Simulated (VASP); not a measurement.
# BN: layer in an electric field

BN, sheet, 2 atoms in the cell. RPBE; PAW potentials B, N (PBE set).

Vacuum (Å): 24; k-point spacing in the plane (1/Å): 0.16; Starting cell: layer relaxed first with the same functional; Layers: 1; Field step (eV/Å): 0.01.

## Input

INCAR.step1:
```
SYSTEM = BN
ALGO = Normal
AMIN = 0.01
DIPOL = 0.5 0.5 0.5
EDIFF = 1E-8
EFIELD = -0.01
ENCUT = 725
GGA = RP
IDIPOL = 3
ISMEAR = 0
KPAR = 4
LASPH = .True.
LCHARG = .False.
LDIPOL = .True.
LREAL = .False.
LWAVE = .False.
NELM = 150
PREC = Accurate
SIGMA = 0.02
```

INCAR.step2, as INCAR.step1 but for:
```
- EFIELD = -0.01
```

INCAR.step3 changes the same tag again: EFIELD = 0.01.

KPOINTS:
```
Automatic mesh
0
Gamma
  32 18 1
  0 0 0
```

POSCAR:
```
BN
1.0
    2.5247149007      0.0000000000      0.0000000000
    3.7870723513      2.1864672414      0.0000000000
    0.0000000000      0.0000000000     24.0003132598
B N
1 1
Direct
    0.0000000000      0.0000000000      0.5000065262
    1.0000000000      0.6666666667      0.4999934738
```

Commands (each step's output is kept before the next begins):
```
cat potpaw_PBE.64/B/POTCAR potpaw_PBE.64/N/POTCAR > POTCAR
cp INCAR.step1 INCAR
mpirun -np 4 vasp_std > vasp.out
rm WAVECAR CHG
cp INCAR.step2 INCAR
mpirun -np 4 vasp_std > vasp.out
rm WAVECAR CHG
cp INCAR.step3 INCAR
mpirun -np 4 vasp_std > vasp.out
```

## Result

- Polarisability along the normal (Å³ per cell): 0.92
- 4 pi alpha over area (Å): 2.08

Field series:

| EFIELD (eV/Å) | dipole along z (e Å, as printed) | gap on the mesh (eV) |
|---|---|---|
| -0.010 | -0.0007 | 4.595 |
| 0.000 | -0.0001 | 4.596 |
| 0.010 | 0.0006 | 4.595 |

Limits: The ions are held, so this is the electronic part of the response.

VASP 6.6.1 took 945 s on 4 cores (Intel Xeon Platinum 8488C (Sapphire Rapids)), a shared host.
